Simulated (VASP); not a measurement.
Crystal: Ga2PN.

```
Ga N P
1.0
    -2.48966   -4.97931   -2.48966
    -4.97931    2.48966    2.48966
     0.00000    4.97931   -4.97931
Ga N P
8 4 4
Direct
  0.50000 0.25000 0.87500
  0.50000 0.25000 0.37500
  0.00000 0.00000 0.50000
  0.00000 0.00000 0.00000
  0.50000 0.75000 0.62500
  0.00000 0.50000 0.75000
  0.50000 0.75000 0.12500
  0.00000 0.50000 0.25000
  0.87500 0.31250 0.96875
  0.87500 0.31250 0.46875
  0.37500 0.06250 0.59375
  0.37500 0.06250 0.09375
  0.87500 0.81250 0.71875
  0.37500 0.56250 0.84375
  0.87500 0.81250 0.21875
  0.37500 0.56250 0.34375
```

The cell comes from a database or a generator and needn't be the stable form of this composition.

```yaml
Program: VASP 6.6.1
Task: relaxation of cell and atoms
Functional: PBE
Potentials_or_basis: VASP PAW PBE potentials, release 64 (Ga_d, N, P)
Cutoff: 600 eV
k_mesh: 5 × 4 × 4
Occupations: gaussian, width 0.02 eV
Spin: no spin polarisation
```

At the start: pressure 9.3 GPa; volume 15.43 Å³/atom.

Q: How do energy, volume and symmetry change on relaxing?

A: Over 26 steps the energy falls by 289.0 meV/atom and the volume is 15.84 Å³/atom (+2.6 %); space group Cm (No. 8, to 0.05 Å).

Step by step:
```
step  energy change (eV)  largest force (eV/Å)  pressure (GPa)  volume (Å³)
   1              0.0000                4.5048            9.30       246.91
   2             -3.4329                0.9746           -7.98       280.34
   3             -3.4999                1.3199           -6.51       275.69
   4             -4.3978                0.9366           -0.38       255.75
   5             -4.4030                1.0166            0.22       254.26
   6             -4.5635                0.3700            0.67       252.26
   7             -4.5692                0.3695            0.82       251.80
   8             -4.6033                0.2330           -0.42       254.38
   9             -4.6033                0.2300           -0.40       254.35
  10             -4.6148                0.1437            0.00       253.42
  11             -4.6172                0.1153            0.33       252.69
  12             -4.6222                0.0536           -0.01       253.41
  13             -4.6222                0.0580            0.02       253.35
  14             -4.6230                0.0223           -0.06       253.50
  15             -4.6231                0.0221           -0.06       253.51
  16             -4.6233                0.0183            0.06       253.28
  17             -4.6233                0.0182            0.03       253.27
  18             -4.6234                0.0122            0.01       253.33
  19             -4.6236                0.0203           -0.05       253.45
  20             -4.6237                0.0172            0.00       253.42
  21             -4.6237                0.0119            0.04       253.33
  22             -4.6238                0.0073           -0.03       253.39
  23             -4.6238                0.0055           -0.02       253.40
  24             -4.6238                0.0080           -0.02       253.40
  25             -4.6238                0.0053            0.00       253.40
  26             -4.6238                0.0045            0.00       253.39
```

Final structure:
```yaml
crystal:
  lattice:
    - [-2.46959, -5.01659, -2.49994]
    - [-5.03117, 2.53636, 2.53632]
    - [0.00001, 5.03321, -5.03311]
  atoms:
    - { symbol: Ga, position: [0.52146, 0.22481, 0.88037] }
    - { symbol: Ga, position: [0.52146, 0.22481, 0.38037] }
    - { symbol: Ga, position: [0.03752, 0.03701, 0.50938] }
    - { symbol: Ga, position: [0.03752, 0.03701, 0.00938] }
    - { symbol: Ga, position: [0.47759, 0.78599, 0.61940] }
    - { symbol: Ga, position: [0.96201, 0.45786, 0.74049] }
    - { symbol: Ga, position: [0.47759, 0.78599, 0.11940] }
    - { symbol: Ga, position: [0.96201, 0.45786, 0.24049] }
    - { symbol: N, position: [0.86710, 0.29445, 0.96678] }
    - { symbol: N, position: [0.86710, 0.29445, 0.46678] }
    - { symbol: N, position: [0.38841, 0.07936, 0.59711] }
    - { symbol: N, position: [0.38841, 0.07936, 0.09711] }
    - { symbol: P, position: [0.88111, 0.81934, 0.72028] }
    - { symbol: P, position: [0.36478, 0.55117, 0.84119] }
    - { symbol: P, position: [0.88111, 0.81934, 0.22028] }
    - { symbol: P, position: [0.36478, 0.55117, 0.34119] }
```

Timing: the PBE cell relaxation behind this (16 atoms in its input) took 39 min on 8 MPI ranks of Intel Xeon 6975P-C (Granite Rapids). Command: `mpirun -np 8 vasp_std > vasp.out`. The host was shared with other jobs.
